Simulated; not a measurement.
Telling polymorphs of Li₂ZnCl₄ apart by Zn-67

All values are calculated (DFT, r2SCAN, plane waves and PAW, scalar-relativistic, 500 eV cutoff), not measured. Q(Zn-67) = 122.0 mb, I = 5/2. The cells come from the COD, with the atoms relaxed (PBE, cell held). Forces reach 0.2 eV/Å in them. Spin–orbit coupling is left out.

Problem. A calculated Zn-67 parameter set reads: |C_Q| = 5.49 MHz, η = 0.57. Which structure does it belong to?
A. Fd-3m, 14 atoms in the cell run; Zn site: 4 Cl at 2.30 Å
B. Pnma, 28 atoms in the cell run; Zn site: 4 Cl at 2.25–2.31 Å

Solution. B. Li2ZnCl4 in Pnma gives |C_Q| = 5.49 MHz, η = 0.57; there Zn has 4 Cl at 2.25–2.31 Å. Li2ZnCl4 in Fd-3m gives no gradient; there Zn has 4 Cl at 2.30 Å.

Of two timed runs behind this (inputs of 14 to 28 atoms), the shorter took 35 s of wall time and the longer 4.9 min, on one thread of Arm Neoverse V1. The hosts were shared with other jobs. The program was a development build.
